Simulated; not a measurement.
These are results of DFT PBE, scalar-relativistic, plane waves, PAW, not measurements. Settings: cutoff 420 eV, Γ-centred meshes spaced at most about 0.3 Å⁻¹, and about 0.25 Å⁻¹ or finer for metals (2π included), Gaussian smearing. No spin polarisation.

Each guess is relaxed in cell and atoms at zero pressure, on a coarse mesh first where it starts far from rest and then on a converged one. The steps can't lower the symmetry of the start, but it can rise. Energies are static (0 K, no zero-point motion).

Two unrelaxed guesses for SnH2Br2:

Guess 1.

```
Sn H Br
1.0
     5.14784    0.00000    0.00000
    -2.57392    4.45816    0.00000
     0.00000    0.00000    5.00948
Sn H Br
1 2 2
Cartesian
  0.0000 0.0000 0.0000
  0.0000 0.0000 1.9006
  0.0000 0.0000 3.1089
  0.0000 2.9721 1.3816
  2.5739 1.4860 3.6279
```

Guess 2.

```
Sn H Br
1.0
    -2.27857    2.27857    5.44865
     2.27857   -2.27857    5.44865
     2.27857    2.27857   -5.44865
Sn H Br
1 2 2
Direct
  0.00000 0.00000 0.00000
  0.75000 0.25000 0.50000
  0.25000 0.75000 0.50000
  0.64218 0.64218 0.00000
  0.35782 0.35782 0.00000
```

Question: Do they relax into the same structure? If not, which is lower?

Answer: No. Guess 1 ends lower, by 0.95 eV/atom. Guess 1: P-3m1 at 23.0 Å³/atom → P-3m1 at 32.5 Å³/atom; Guess 2: I4/mmm at 22.6 Å³/atom → I4/mmm at 19.1 Å³/atom. Counting Br or H atoms around Sn (for each partner element, those within 1.25 times its shortest distance or 1.15 times the sum of covalent radii, where it is the nearest in units of that sum or under 1.3; the shortest distance is added where it exceeds 1.18 times the sum of covalent radii), the end of guess 1 has Sn 6 and the end of guess 2 has Sn 8 from 3.7 Å. The end of guess 1 holds H–H pairs as short as in free H₂ molecules (shortest 0.75 Å); in the end of guess 2 the shortest H–H distance is 2.44 Å. End of guess 1. Conventional cell: a = 4.387 Å, c = 9.757 Å. Sn is surrounded by 6 Br at 3.03 Å; H has 1 H at 0.75 Å; around Br lie 3 Sn at 3.03 Å. End of guess 2. Conventional cell: a = 3.451 Å, c = 16.000 Å. Sn has 4 Sn at 3.45 Å and 8 Br at 3.70 Å; H has 4 Br at 2.11 Å and 4 H at 2.44 Å; Br is surrounded by 4 H at 2.11 Å, 8 Br at 3.44–3.45 Å and 4 Sn at 3.70 Å.

Ends held by symmetry can be saddle points. Weakly bound directions are ill-defined at this level, which has no dispersion term (P-3m1, I4/mmm), and this can change margins and order among such cells. With hydrogen, zero-point motion can shift such differences by 10 meV/atom or more.
